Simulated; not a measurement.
CsI, DFT, PBE, all-electron LAPW, scalar-relativistic, run on 1 thread of Arm Neoverse V2 on a shared host.

The cell was built from the rocksalt type and relaxed in the same program, and has space group Fm-3m; it needn't be a known or the stable phase.

Command: `dft run input.yaml --threads 1 --pin off --max-ram 2048MiB --backend cpu --events-out ev --progress --plain --runs-dir out`

```yaml
crystal:
  lattice:
    - [0.0, 3.9271011332, 3.9271011332]
    - [3.9271011332, 0.0, 3.9271011332]
    - [3.9271011332, 3.9271011332, 0.0]
  atoms:
    - { symbol: Cs, position: [0.0, 0.0, 0.0] }
    - { symbol: I, position: [0.5, 0.5, 0.5] }
kpoints:
  mp_grid: { grid: [9, 9, 9] }
scf:
  occupations: { method: fermi_dirac, width: 0.15 }
hamiltonian:
  xc: pbe
  pseudopotentials: { kind: all_electron, lapw: { basis_error: 0.00025 } }
output:
  forces: true
  stress: true
  eigenvalues: true
```

Question: How large is the problem that the program sets up?

Answer: 35 irreducible k-points, 331 plane waves at Γ, 31 bands.

Question: Estimate the wall time.

Answer: 8.6 s of wall time for 8 SCF iterations. Times on shared machines scatter by tens of per cent.
